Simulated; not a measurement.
## Na started on a Zn site next to Zn started on a Ga site in spinel ZnGa2O4, 56 atoms, charge 0

Level of theory: DFT, PBEsol, PAW, plane waves.

Command:

```sh
dft run in.yaml --threads 8 --pin off --max-ram 118750MiB --runs-dir r --events-out ev --progress --plain --backend cuda --devices 0, --max-vram 170GiB
```

The input less its lattice and atoms (starting moments on atoms near the defect: 2 μB in all):

```yaml
crystal:
  symmetry: { detect: false }
kpoints:
  mp_grid: { grid: [1, 1, 1], shift: [0.25, 0.25, 0.25] }
hamiltonian:
  xc: pbesol
magnetization:
  spin_polarized: true
scf:
  occupations: { method: fermi_dirac, width: 0.01 }
relax:
  f_tol: 0.03
  max_steps: 80
  escape_saddle: false
  adjacent_minimum: "off"
output:
  forces: true
  eigenvalues: true
  populations: true
```

Start:

```xyz
56
Lattice="8.3400 0.0000 0.0000 0.0000 8.3400 0.0000 0.0000 0.0000 8.3400" Properties=species:S:1:pos:R:3 pbc="T T T"
Na    7.2939    3.1213    3.1386
Ga    4.1679    0.0349    0.0275
Ga    6.2169    0.0217    2.0920
Ga    0.0196    4.1905    8.3136
Ga    2.0800    6.2752    0.0166
Ga    0.0030    8.3316    4.1654
Ga    4.1755    4.1890    4.1608
Ga    2.0982    2.0433    4.1678
Ga    2.0743    4.1510    2.0822
Ga    4.1773    2.1079    2.0887
Ga    6.2577    6.2159    4.1575
Ga    2.1231    8.3313    6.2183
Ga    6.2230    4.1510    6.2497
Ga    8.3262    6.2557    2.0775
Ga    0.0396    2.0901    6.2700
Ga    4.1564    6.2551    6.2629
O     4.2681    0.1075    1.9543
O     6.1740    2.0291    1.9667
O     4.2594    1.9843    0.0858
O     6.1723    0.0984    0.0622
O     0.1068    4.2550    2.0118
O     1.9693    6.1419    1.9766
O     0.0816    6.1615    0.1076
O     2.0182    4.3058    0.0729
O     0.1141    0.1220    6.1926
O     1.9959    2.0147    6.1866
O     0.0721    1.9738    4.2465
O     2.0294    0.0958    4.2463
O     2.1731    2.1898    2.1626
O     4.0706    4.0571    2.1659
O     4.0909    2.1764    4.0075
O     2.1735    4.0608    4.0399
O     4.2413    4.2517    6.1472
O     6.1633    6.2029    6.1834
O     4.2843    6.1729    4.2515
O     6.1197    4.2281    4.2820
O     6.3685    6.3500    2.1762
O     8.2656    8.2284    2.1652
O     8.3109    6.3685    4.0816
O     6.3369    8.2620    4.0524
O     6.3308    2.1652    6.3470
O     8.2371    4.0955    6.3738
O     8.2523    2.1820    8.2724
O     6.3646    4.0823    8.2744
O     2.1963    6.3500    6.3276
O     4.0976    8.2314    6.3282
O     4.0503    6.3453    8.2070
O     2.1854    8.2109    8.2750
Zn    6.2475    2.0592    8.3326
Zn    3.1394    7.2830    3.0923
Zn    3.1457    3.1225    7.2915
Zn    1.0149    1.0476    1.0354
Zn    7.3007    7.2744    7.2788
Zn    5.2200    5.2323    1.0381
Zn    5.2374    1.0804    5.2163
Zn    1.0368    5.2082    5.2552
```

Steps:

```json
{"step": "start", "energy less the first (eV)": "0.000", "largest force component (eV/Å)": "1.925"}
{"step": "1", "energy less the first (eV)": "-0.806", "largest force component (eV/Å)": "1.078"}
{"step": "2", "energy less the first (eV)": "-1.231", "largest force component (eV/Å)": "0.223"}
{"step": "3", "energy less the first (eV)": "-1.242", "largest force component (eV/Å)": "0.133"}
{"step": "4", "energy less the first (eV)": "-1.246", "largest force component (eV/Å)": "0.018"}
```

A structure on the way, about -0.81 eV from the start:

```xyz
56
Lattice="8.3400 0.0000 0.0000 0.0000 8.3400 0.0000 0.0000 0.0000 8.3400" Properties=species:S:1:pos:R:3 pbc="T T T"
Na    7.3075    3.1242    3.1302
Ga    4.1598    0.0217    0.0247
Ga    6.2306    0.0013    2.1000
Ga    0.0150    4.1926    8.3087
Ga    2.0942    6.2740    0.0168
Ga    0.0041    8.3309    4.1654
Ga    4.1706    4.1923    4.1692
Ga    2.1004    2.0636    4.1578
Ga    2.0732    4.1708    2.0859
Ga    4.1730    2.1070    2.0948
Ga    6.2390    6.2326    4.1652
Ga    2.1088    8.3251    6.2270
Ga    6.2294    4.1546    6.2421
Ga    0.0059    6.2589    2.0699
Ga    0.0448    2.0685    6.2541
Ga    4.1522    6.2666    6.2730
O     4.2712    0.0958    1.9663
O     6.1425    1.9741    1.9498
O     4.2409    1.9813    0.0869
O     6.1612    0.0755    0.0796
O     0.1319    4.2940    1.9554
O     2.0000    6.1691    1.9802
O     0.0924    6.1719    0.0855
O     2.0123    4.2954    0.0704
O     0.1122    0.0957    6.1838
O     2.0103    2.0009    6.1752
O     0.1202    1.9437    4.2790
O     2.0260    0.1092    4.2595
O     2.1756    2.1922    2.1494
O     4.0691    4.0695    2.1701
O     4.0917    2.1719    4.0358
O     2.1813    4.0729    4.0575
O     4.2456    4.2677    6.1622
O     6.1539    6.1876    6.1819
O     4.2647    6.1788    4.2666
O     6.1079    4.2767    4.3018
O     6.3707    6.3389    2.1799
O     8.2628    8.2310    2.1680
O     8.2682    6.3677    4.0801
O     6.3417    8.2556    4.0620
O     6.3487    2.1724    6.3339
O     8.2414    4.0730    6.3582
O     8.2651    2.1830    8.2429
O     6.3562    4.0856    8.2451
O     2.1812    6.3472    6.3305
O     4.0781    8.2488    6.3399
O     4.0761    6.3404    8.2310
O     2.1789    8.2261    8.2647
Zn    6.2483    2.0558    8.3237
Zn    3.1359    7.2966    3.1142
Zn    3.1401    3.1295    7.2902
Zn    1.0119    1.0494    1.0362
Zn    7.2930    7.2761    7.2764
Zn    5.2285    5.2130    1.0449
Zn    5.2373    1.0657    5.2228
Zn    1.0258    5.2101    5.2340
```

End:

```xyz
56
Lattice="8.3400 0.0000 0.0000 0.0000 8.3400 0.0000 0.0000 0.0000 8.3400" Properties=species:S:1:pos:R:3 pbc="T T T"
Na    7.3093    3.1377    3.1192
Ga    4.1594    8.3272    0.0038
Ga    6.2409    8.3236    2.0781
Ga    0.0214    4.1898    8.3234
Ga    2.0922    6.2601    8.3340
Ga    0.0196    8.3329    4.1760
Ga    4.1650    4.1886    4.1756
Ga    2.0911    2.0742    4.1772
Ga    2.0908    4.1893    2.0698
Ga    4.1562    2.0687    2.0781
Ga    6.2465    6.2593    4.1769
Ga    2.0905    8.3333    6.2528
Ga    6.2503    4.1872    6.2486
Ga    0.0214    6.2589    2.0695
Ga    0.0192    2.0783    6.2485
Ga    4.1657    6.2591    6.2524
O     4.2419    0.0694    1.9760
O     6.0780    1.9054    1.9167
O     4.2115    1.9774    0.0764
O     6.1491    0.0396    0.0764
O     0.1762    4.3444    1.8939
O     2.0216    6.1895    1.9706
O     0.1080    6.1978    0.0602
O     2.0295    4.2764    0.0607
O     0.1105    0.0720    6.1798
O     2.0266    1.9821    6.1871
O     0.1732    1.9139    4.3381
O     2.0225    0.0739    4.2746
O     2.1794    2.1758    2.1713
O     4.0735    4.0716    2.1763
O     4.0821    2.1765    4.0733
O     2.1828    4.0731    4.0717
O     4.2441    4.2787    6.1800
O     6.1545    6.1948    6.1873
O     4.2465    6.1908    4.2746
O     6.0859    4.3416    4.3385
O     6.3479    6.3469    2.1711
O     8.2434    8.2413    2.1761
O     8.2448    6.3504    4.0720
O     6.3486    8.2499    4.0733
O     6.3573    2.1850    6.3195
O     8.2501    4.0779    6.3461
O     8.2822    2.1821    8.2265
O     6.3540    4.1090    8.2269
O     2.1836    6.3513    6.3479
O     4.0797    8.2475    6.3559
O     4.0824    6.3460    8.2432
O     2.1781    8.2499    8.2432
Zn    6.2449    2.0724    8.3177
Zn    3.1282    7.2962    3.1249
Zn    3.1357    3.1403    7.2839
Zn    1.0380    1.0341    1.0471
Zn    7.3119    7.3043    7.2840
Zn    5.2061    5.2058    1.0473
Zn    5.2066    1.0343    5.2168
Zn    1.0487    5.2166    5.2095
```

The calculation finished and met its thresholds.

Time: 5.8 s of wall time on one NVIDIA GB200 with 8 processor threads, on a host shared with other runs; peak host memory 1.9 GiB.

(1) How much energy did the relaxation gain, and which atom moved most?

The moment started at 2 μB and ended at 2.0 μB; no other spin state is shown. The one k point has no symmetry partners, which can distort the end along one axis.

Answers

(1) 1.25 eV in 4 steps, from a start with small random displacements; atom 18 (O) moved 0.16 Å, the median atom 0.04 Å (drift of the whole cell removed).
